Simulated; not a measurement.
Na₃Rh: reading a single point

```
Rh Na
1.0
     3.39830    0.00000    0.00000
     1.69915   -4.84974    0.00000
     0.00000    0.00000   -8.94980
Rh Na
2 6
Cartesian
  1.6992 -2.5636 -5.6921
  3.3983 -2.2862 -1.2172
  3.3983 -3.5306 -3.7500
  1.6992 -1.3191 -8.2249
  3.3983 -0.4782 -5.7458
  1.6992 -4.3716 -1.2709
  3.3983 -3.5607 -7.5268
  1.6992 -1.2891 -3.0519
```

Single point with r2SCAN, no spin polarisation. Cutoff 500 eV, PAW datasets, 8×8×3 Γ-centred k mesh, methfessel-paxton filling (width 0.0475 eV).

Q: What do density and ELF say about some of the short contacts?

A: Rh–Na at 2.69 Å: least valence density 0.14 e/Å³ and ELF 0.04 there. Na–Na at 2.70 Å: least valence density 0.04 e/Å³ and ELF 0.02 there. Both are smooth PAW fields, read partly inside the augmentation spheres.

Q: What happens at the Fermi level?

A: It is a metal, with about 3.3 states/eV a cell as the mean within 0.25 eV of the Fermi level, mostly Rh d (54 %) and Na s (32 %).

Q: Which atom feels the largest force, and which way?

A: The largest is on Na7 (and as large on other atoms): 0.38 eV/Å, components (0.00, 0.23, -0.30). It makes 109° with the line to a nearest neighbour, Rh1 at 2.69 Å.

Q: Is the cell too large or too small?

A: The pressure is 8.5 GPa (compression positive), so with the atoms held at these fractions the cell would first expand. The principal stresses 6.5, 8.5, 10.6 GPa differ, so its shape would change too.

Q: What is the formation energy?

A: 0.53 eV an atom against the elements' usual phases (free molecules for gases, crystals otherwise, with no correction for O₂ or N₂), so at this geometry it isn't bound against them. Relaxing would lower it.

Origin: a known structure type with other elements, at an estimated volume, so it need not be a known compound.

The run behind this (8 atoms in its input) needed 2 min of wall time on one thread (processor not recorded). The program was a development build.
